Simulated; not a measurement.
## Ba4Al7NiGe8, a cell with a point defect

```yaml
crystal:
  lattice:
    - [-0.10846, 8.47759, 0.03057]
    - [8.48280, -0.10846, -0.30732]
    - [2.34056, 2.06771, -6.93095]
  atoms:
    - { symbol: Ge, position: [0.19549, 0.17926, 0.27089] }
    - { symbol: Ge, position: [0.17913, 0.70106, 0.26671] }
    - { symbol: Ge, position: [0.68472, 0.17343, 0.27722] }
    - { symbol: Ge, position: [0.68453, 0.66695, 0.27886] }
    - { symbol: Ge, position: [0.31639, 0.30786, 0.71745] }
    - { symbol: Ge, position: [0.32441, 0.81087, 0.73036] }
    - { symbol: Ge, position: [0.82491, 0.32011, 0.73099] }
    - { symbol: Ge, position: [0.82320, 0.81916, 0.72071] }
    - { symbol: Ba, position: [0.98843, 0.00147, 0.99276] }
    - { symbol: Ba, position: [0.98696, 0.48073, 0.00514] }
    - { symbol: Ba, position: [0.48376, 0.99323, 0.99317] }
    - { symbol: Ba, position: [0.50312, 0.50570, 0.99649] }
    - { symbol: Al, position: [0.37370, 0.13616, 0.50286] }
    - { symbol: Al, position: [0.37848, 0.64385, 0.48026] }
    - { symbol: Al, position: [0.88208, 0.14163, 0.48833] }
    - { symbol: Ni, position: [0.87150, 0.62870, 0.50320] }
    - { symbol: Al, position: [0.11658, 0.36575, 0.52062] }
    - { symbol: Al, position: [0.12234, 0.86729, 0.48693] }
    - { symbol: Al, position: [0.60181, 0.37760, 0.50569] }
    - { symbol: Al, position: [0.62542, 0.87974, 0.50749] }
```

Single point with PBE, collinear spin. Cutoff 420 eV, PAW datasets, 3×3×3 (shifted by 0, 0.5, 0.5 steps) k mesh, fermi-dirac filling (width 0.1 eV).

The state carries no moments; the state need not be the lowest.

Task: Is it stable against the elements?

Result: -0.33 eV an atom against the elements' usual phases (free molecules for gases, crystals otherwise, with no correction for O₂ or N₂), so it is bound against them; other compounds may still compete. Relaxing would lower it.

Task: Which atom feels the largest force, and which way?

Result: The largest is on Al19: 1.44 eV/Å, components (-0.42, 1.38, 0.01). It makes 98° with the line to a nearest neighbour, Ge4 at 2.43 Å.

Task: How is the charge shared?

Result: Bader charges in e: Ba +1.24, Al +1.17 to +1.41, Ni -0.21, Ge -2.17 to -1.45. In the mean Al gives up most and Ge takes most.

Task: What happens at the Fermi level?

Result: It is a metal, with about 7.7 states/eV a cell as the mean within 0.25 eV of the Fermi level, mostly Ge p (54 %) and Ni d (14 %).

Origin: a cell with a point defect, so it need not be a known compound. Caveats: the k mesh is coarse if the cell is a metal.

Cost: the run behind this (20 atoms in its input) took 1.7 min of wall time on 4 threads (processor not recorded). The program was a development build.
